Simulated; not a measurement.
LaS in the rocksalt structure

The computed numbers are results of r²SCAN, scalar-relativistic (no spin polarisation) in a plane-wave PAW code at 500 eV, 10×10×10 k-mesh, Gaussian smearing of 0.05 eV; PAW files: the program's generated set soft_2.

```yaml
crystal:
  lattice:
    - [0.00000, 2.94430, 2.94430]
    - [2.94430, 0.00000, 2.94430]
    - [2.94430, 2.94430, 0.00000]
  atoms:
    - { symbol: La, position: [0.50000, 0.50000, 0.50000] }
    - { symbol: S, position: [0.00000, 0.00000, 0.00000] }
```

The start was a prototype's sites filled with these elements; the Crystallography Open Database holds the compound in this structure.

The cell is relaxed to zero pressure at this level.

The cell has space group Fm-3m (read at 0.01 Å). In it the stress is 0.00, 0.00, 0.00, 0.00, 0.00, 0.00 GPa and the largest force component 0.000 eV/Å. Each change below starts from this cell, without further relaxation. Stress is in GPa, positive in compression, in the order xx, yy, zz, yz, xz, xy; energies are counted from the cell above and are free energies with the smearing's entropy, which match forces and stress in a metal.

**Question.** What happens when atom 1 (La) is moved by 0.12 Å along y?

**Answer.** The energy changes by 46.5 meV per cell, and the force on it along the shift is -0.784 eV/Å (−F/u = 6.54 eV/Å²). Stress: 0.02, 1.25, 0.02, 0.00, 0.00, 0.00.
```tsv
atom	Fx (eV/Å)	Fy	Fz
La1	0.000	-0.784	0.000
S2	0.000	0.784	0.000
```
In a harmonic crystal the energy would rise by −½F·u = ½ × 6.54 × 0.12² eV = 47.1 meV, which matches.

**Question.** What stress follows from an engineering strain of -1 % in zz, atoms carried along?

**Answer.** 0.22, 0.22, 2.22, 0.00, 0.00, 0.00 GPa; the energy changes by 3.5 meV per cell.
The change of the stress over the strain gives a clamped-atom stiffness of about 222 GPa for this component, a secant value that lies under the elastic constant in tension and over it in compression, by several per cent for each per cent of strain.
In a harmonic crystal the energy would rise by V(½Cε² − σ₀ε), with σ₀ the stress of the unstrained cell, = 3.5 meV, which matches.

**Question.** All atoms and the cell are disturbed at random:
```
CELL_PARAMETERS angstrom
-0.04382 2.87535 2.84919
2.92592 -0.07182 2.87719
2.92715 2.90457 -0.07305
ATOMIC_POSITIONS crystal
La 0.51006 0.48357 0.50774
S 0.98994 0.01643 0.99226
```
Give the energy change, the stress and the forces.

**Answer.** 68.8 meV per cell; stress 0.44, 2.75, 3.71, 0.95, 0.29, 0.52 GPa.
| atom | Fx (eV/Å) | Fy | Fz |
| --- | --- | --- | --- |
| La1 | 0.320 | -0.729 | 0.290 |
| S2 | -0.320 | 0.729 | -0.290 |

Scalar-relativistic only: spin–orbit splittings of the heavy atoms' levels are missing. The cell is a metal with an odd number of electrons, and spin polarisation wasn't tried.

Run times: 4 timed runs behind this (r2SCAN single point; inputs of 2 atoms) needed 2.6 to 16 s of wall time each, on 2 threads of Intel Xeon 6975P-C (Granite Rapids). Launch command: `dft run input.yaml --threads 2 --pin off --max-ram 3072MiB --backend cpu --events-out ev --progress --plain --runs-dir out`. The hosts were shared, so the times are rough. The program was a development build.
